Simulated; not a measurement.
Structure: YSb in the zincblende structure, at its r2SCAN minimum. It is cubic, F-43m (No. 216); conventional cell a = 6.937 Å, 41.72 Å³ an atom. Y has 4 Sb at 3.00 Å; Sb has 4 Y at 3.00 Å.

```cif
data_structure
_symmetry_space_group_name_H-M 'P 1'
_symmetry_Int_Tables_number 1
_cell_length_a 4.9049
_cell_length_b 4.9049
_cell_length_c 4.9049
_cell_angle_alpha 60.000
_cell_angle_beta 60.000
_cell_angle_gamma 60.000
_cell_volume 83.44
loop_
_atom_site_label
_atom_site_type_symbol
_atom_site_fract_x
_atom_site_fract_y
_atom_site_fract_z
_atom_site_occupancy
Y1 Y 0.00000 0.00000 0.00000 1
Sb1 Sb 0.25000 0.25000 0.25000 1
```

4 runs of the program on this cell differ in the functional (and in the settings that go with it). Levels are in eV from each run's valence top; v1 is the last filled band, c1 the first empty one.

Run A, mean stress +4.4 GPa (compression positive):
```tsv
point	v4	v3	v2	v1	c1	c2
Γ	-11.12	-0.37	-0.37	-0.37	8.91	9.93
X	-9.90	-2.39	-0.03	-0.03	7.16	9.03
U	-9.93	-1.88	-0.93	0.00	7.59	9.42
L	-10.21	-2.35	-0.07	-0.07	9.32	10.04
W	-9.90	-1.40	-1.37	-0.16	7.52	9.35
```

Run B, mean stress 0.0 GPa (compression positive):
```tsv
point	v4	v3	v2	v1	c1	c2
Γ	-8.68	-0.50	-0.50	-0.50	3.55	3.72
X	-7.84	-1.96	0.00	0.00	2.10	3.47
U	-7.86	-1.56	-0.73	-0.05	2.33	3.71
L	-8.05	-1.82	-0.24	-0.24	3.63	3.95
W	-7.84	-1.19	-1.13	-0.09	2.23	3.52
```

Run C, mean stress 0.0 GPa (compression positive):
```tsv
point	v4	v3	v2	v1	c1	c2
Γ	-8.75	-0.51	-0.51	-0.51	4.19	4.45
X	-7.90	-2.01	0.00	0.00	2.77	4.16
U	-7.92	-1.61	-0.75	-0.05	3.01	4.42
L	-8.12	-1.88	-0.25	-0.25	4.33	4.67
W	-7.90	-1.21	-1.18	-0.10	2.91	4.23
```

Run D, mean stress 0.0 GPa (compression positive):
```tsv
point	v4	v3	v2	v1	c1	c2
Γ	-8.16	-0.51	-0.51	-0.51	3.18	3.18
X	-7.41	-1.82	0.00	0.00	1.75	3.12
U	-7.43	-1.45	-0.66	-0.06	1.94	3.28
L	-7.60	-1.67	-0.27	-0.27	3.20	3.43
W	-7.41	-1.09	-1.07	-0.08	1.84	3.04
```

Q: Match the runs to r2SCAN, HSE06, PBE0, Hartree-Fock.

A: A is Hartree-Fock, B is HSE06, C is PBE0, D is r2SCAN. In order of the gap: r2SCAN 1.75, HSE06 2.10, PBE0 2.77, Hartree-Fock 7.16 eV.

Simulation only: spin-unpolarised, and no claim that this is the phase found in nature.

No spin-orbit coupling is included; it can move band edges with weight on the heavy atoms by tenths of an eV.

The program warns that its thresholds are loose for a hybrid's stress.

The meshes of the hybrids are coarse, so their gaps aren't converged to the digits shown.

Run times: 7 timed runs behind this (inputs of 2 atoms) took 3.4 to 50 s of wall time each (median 10 s), on 2 threads of Arm Neoverse V1. For example: PBE band structure, 3.4 s; r2SCAN single point, 3.9 s; PBE relaxation, 6.6 s; r2SCAN relaxation, 10 s; HSE06 single point, 43 s; PBE0 single point, 43 s. Launch command: `dft run input.yaml --threads 2 --pin off --max-ram 2211MiB --backend cpu --events-out ev --progress --plain --runs-dir out`. The times give a sense of scale, and aren't a controlled comparison. The hosts were shared, and the program was a development build.
